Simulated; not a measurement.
Theory: DFT PBE, scalar-relativistic, plane waves, PAW. Settings: cutoff 420 eV, Γ-centred meshes spaced at most about 0.3 Å⁻¹ (2π included), Gaussian smearing. No spin polarisation.

Temperature and zero-point effects are left out.

Compare these two cells of Mg2CdO3, each relaxed at this level.

A.

Space group I4/mmm (No. 139). a = 3.176 Å, b = 3.176 Å, c = 13.358 Å, α = 90.00°, β = 90.00°, γ = 90.00°
```json
{"atom": "Mg", "site": "4e", "symmetry": "4mm", "x": "0.5000", "y": "0.5000", "z": "0.3298"}
{"atom": "Cd", "site": "2b", "symmetry": "4/mmm", "x": "0.5000", "y": "0.5000", "z": "0.0000"}
{"atom": "O", "site": "2a", "symmetry": "4/mmm", "x": "0.0000", "y": "0.0000", "z": "0.0000"}
{"atom": "O", "site": "4e", "symmetry": "4mm", "x": "0.5000", "y": "0.5000", "z": "0.1749"}
```

B.

Space group P-3m1 (No. 164). a = 3.118 Å, b = 3.118 Å, c = 7.786 Å, α = 90.00°, β = 90.00°, γ = 120.00°
```csv
atom,site,symmetry,x,y,z
Mg,2d,3m.,0.6667,0.3333,0.8437
Cd,1b,-3m.,0.0000,0.0000,0.5000
O,2d,3m.,0.3333,0.6667,0.6950
O,1a,-3m.,0.0000,0.0000,0.0000
```

**Question.** Which form is favoured at zero pressure, and by what margin per atom?

**Answer.** B is lower, by 59 meV/atom. A has Mg and Cd ordered on rock salt sites, space group I4/mmm (No. 139), 11.2 Å³/atom and a gap of 1.13 eV on its mesh; B has Mg and Cd ordered on rock salt sites, space group P-3m1 (No. 164), 10.9 Å³/atom and a gap of 1.95 eV. Counting O atoms around Cd and Mg (those within 1.25 times the shortest such distance or 1.15 times the sum of covalent radii), A and B both have Mg 6, Cd 6. Both come from invented guesses. Shaken at random and relaxed again, B came back. Checks on B: no imaginary mode on a 3×3×1 q mesh.

Kohn–Sham gaps at this level usually fall short of measured ones. Cells without such a test can be saddle points.
